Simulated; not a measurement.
**A Se vacancy in rocksalt PbSe, 63 atoms, charge 0**

All numbers come from an electronic-structure code (PAW, plane waves, no spin–orbit coupling) at the single k point (¼, ¼, ¼) without its symmetry partners. The atoms were relaxed with PBEsol in a fixed cell; other functionals are single points on those atoms unless said otherwise. The valence top and gap of the host come from the perfect supercell at Γ, which can miss a band edge that doesn't fold there, PBEsol gap 0.11 eV, HSE06 gap 0.71 eV, r²SCAN gap 0.52 eV.

Cell: a = 12.200 Å, b = 12.200 Å, c = 12.200 Å, α = 90.00°, β = 90.00°, γ = 90.00°.

Nearest atoms after relaxation, from the placed atom (for vacancies from the middle of the vacant sites): Pb at 2.96 Å, Pb at 2.97 Å, Pb at 2.97 Å, Pb at 2.97 Å, Pb at 2.97 Å, Pb at 2.97 Å.

Chemical potentials μ are those of reference phases of the elements at zero temperature by the same functional (the usual solids, diamond for C, grey Sn, and the molecules H2, N2, O2, F2, Cl2, Br2 and S8).

```tsv
functional	E(defect) − E(host) − Σ nμ + q·E_VBM (eV)	monopole (eV)	alignment (eV)	formation energy at E_F = VBM (eV)	moment (μB)	wall time, shared host
PBEsol	2.00	0.00	0.00	2.00	0 (no spin)	8.1 s on NVIDIA GB300 (relaxation)
```

Task: Estimate the formation energy and moment that HSE06 gives on these atoms.

Result: 2.17 eV at E_F = VBM, moment 0 (no spin). r²SCAN gives 2.26 eV.

HSE06 one-electron levels near the gap (the ten most localised at most), from the host's valence top:

| level (eV) | spin | filling | atoms sharing it | element of the atom with most weight |
| --- | --- | --- | --- | --- |
| -0.10 | both | 2.00 | 11.3 | Pb |

r²SCAN one-electron levels near the gap (the ten most localised at most), from the host's valence top:

```tsv
level (eV)	spin	filling	atoms sharing it	element of the atom with most weight
-0.13	both	2.00	11.5	Pb
```

All elements are taken at their own reference at once; growth conditions shift these energies, within the limits that competing phases set.

One k point and a cell of this size can leave errors of several tenths of an eV in such numbers.
